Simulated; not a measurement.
All numbers below come from an electronic-structure code, DFT PBE, scalar-relativistic, plane waves, PAW, and for the lanthanide a 4f-in-core norm-conserving potential. All cells share a 690 eV cutoff and Γ-centred k meshes spaced about 0.3 Å⁻¹ or finer (0.25 for metals, 2π included). No spin polarisation.

Temperature and zero-point effects are left out.

Two relaxed structures of CaTb₂F₂:

1.

```yaml
crystal:
  lattice:
    - [-3.68225, 3.68225, 4.80309]
    - [3.68225, -3.68225, 4.80309]
    - [3.68225, 3.68225, -4.80309]
  atoms:
    - { symbol: Ca, position: [0.00000, 0.00000, 0.00000] }
    - { symbol: Ca, position: [0.75000, 0.25000, 0.50000] }
    - { symbol: Tb, position: [0.87500, 0.62500, 0.25000] }
    - { symbol: Tb, position: [0.37500, 0.62500, 0.25000] }
    - { symbol: Tb, position: [0.37500, 0.12500, 0.75000] }
    - { symbol: Tb, position: [0.37500, 0.62500, 0.75000] }
    - { symbol: F, position: [0.23396, 0.23396, 0.00000] }
    - { symbol: F, position: [0.51604, 0.01604, 0.50000] }
    - { symbol: F, position: [0.76604, 0.76604, 0.00000] }
    - { symbol: F, position: [0.98396, 0.48396, 0.50000] }
```

2.

```yaml
crystal:
  lattice:
    - [3.91034, 0.00000, 0.00000]
    - [-1.95517, 3.38646, 0.00000]
    - [0.00000, 0.00000, 9.55214]
  atoms:
    - { symbol: Ca, position: [0.00000, 0.00000, 0.50000] }
    - { symbol: Tb, position: [0.66667, 0.33333, 0.81967] }
    - { symbol: Tb, position: [0.66667, 0.33333, 0.18033] }
    - { symbol: F, position: [0.00000, 0.00000, 0.19191] }
    - { symbol: F, position: [0.00000, 0.00000, 0.80809] }
```

Question: Which would you expect to be lower, and how large is the difference?

Answer: Cell 1 is lower, by 32 meV/atom. Cell 1 has space group I4_1/amd (No. 141), 26.0 Å³/atom and no gap on its mesh; cell 2 has space group P-6m2 (No. 187), 25.3 Å³/atom and no gap. Counting F atoms around Ca and Tb (those within 1.25 times the shortest such distance or 1.15 times the sum of covalent radii, 1.27 where that leaves under three; the shortest distance is added where it exceeds 1.18 times the sum of covalent radii), cell 1 has Ca 2, Tb 2 and cell 2 has Ca 2 from 2.9 Å, Tb 3. In cell 1, Ca has 2 F at 2.25 Å, 4 F at 3.69 Å and 4 Tb at 4.05 Å; Tb has 2 F at 2.29 Å, 6 Tb at 3.54–3.68 Å and 2 Ca at 4.05 Å; F is surrounded by 1 Ca at 2.25 Å and 2 Tb at 2.29 Å. In cell 2, Ca is surrounded by 2 F at 2.94 Å and 6 Tb at 3.80 Å; Tb has 3 F at 2.26 Å, 1 Tb at 3.45 Å and 3 Ca at 3.80 Å; F is surrounded by 3 Tb at 2.26 Å and 1 Ca at 2.94 Å. Both come from trial cells of a structure search.

Cells relaxed within their symmetry can be saddle points.

The lanthanide is trivalent by construction, without f bands, f moments or other valences.

Run times: of two of the runs behind this (PBE cell relaxation; inputs of 5 to 10 atoms), the shorter took 9.5 min of wall time and the longer 11 min, on one thread of Arm Neoverse N1. Launch command: `dft run input.yaml --threads 1 --pin off --max-ram 2816MiB --backend cpu --events-out ev --progress --plain --runs-dir out`. The hosts were shared, so the times are rough. The program was a development build.
